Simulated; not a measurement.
Structure: HfOTe as a Janus 2H monolayer, at its r2SCAN minimum. In-plane lattice: a = 3.449 Å, b = 3.449 Å, γ = 120.0°; thickness between the outer nuclei 2.94 Å. Around Hf lie 3 O at 2.16 Å and 3 Te at 2.89 Å; around O lie 3 Hf at 2.16 Å and 1 Te at 2.94 Å; around Te lie 3 Hf at 2.89 Å and 1 O at 2.94 Å.

```yaml
crystal:
  lattice:
    - [3.44873, 0.00000, 0.00000]
    - [-1.72437, 2.98669, 0.00000]
    - [0.00000, 0.00000, 30.79940]
  atoms:
    - { symbol: Hf, position: [0.33333, 0.66667, 0.30576] }
    - { symbol: O, position: [0.66667, 0.33333, 0.33317] }
    - { symbol: Te, position: [0.66667, 0.33333, 0.23771] }
```
The sheet repeats along a and b alone.

The questions ask for values computed with an electronic-structure code on this geometry. The cell comes from a prototype generator: it can be a known phase or a hypothetical one. No magnetic order is allowed.

Given (12×12×1 mesh): PBE gives no gap: the lowest nominally empty band dips 0.44 eV below the top of the last filled one (its bottom at K, the top at Γ), so the cell is a metal or semimetal at this level.

**Question.** How does the gap change from PBE to LDA (12×12×1)?

**Answer.** LDA gives no gap: the lowest nominally empty band dips 0.47 eV below the top of the last filled one (its bottom at K, the top at Γ), so the cell is a metal or semimetal at this level.

**Question.** What does PBE+SOC give for the gap (12×12×1 mesh)?

**Answer.** With PBE+SOC the bands overlap by 0.66 eV (counted from 1, band 48 peaks at Γ and band 49 bottoms out at K): no gap.

**Question.** Roughly how does the cost of the LDA run (12×12×1) compare with r2SCAN's (12×12×1)?

**Answer.** About 0.4 times as much (25 core-seconds against 60 core-seconds, on 4 threads of Arm Neoverse V1 (shared host)).

**Question.** What do these levels agree on?

**Answer.** No level opens a gap, but no hybrid is among them, and semilocal functionals can close a real gap.

Only the levels marked +SOC include spin-orbit coupling.

For some runs the program warns that the potential is rough where the density is thin, which bears on empty states near the vacuum.
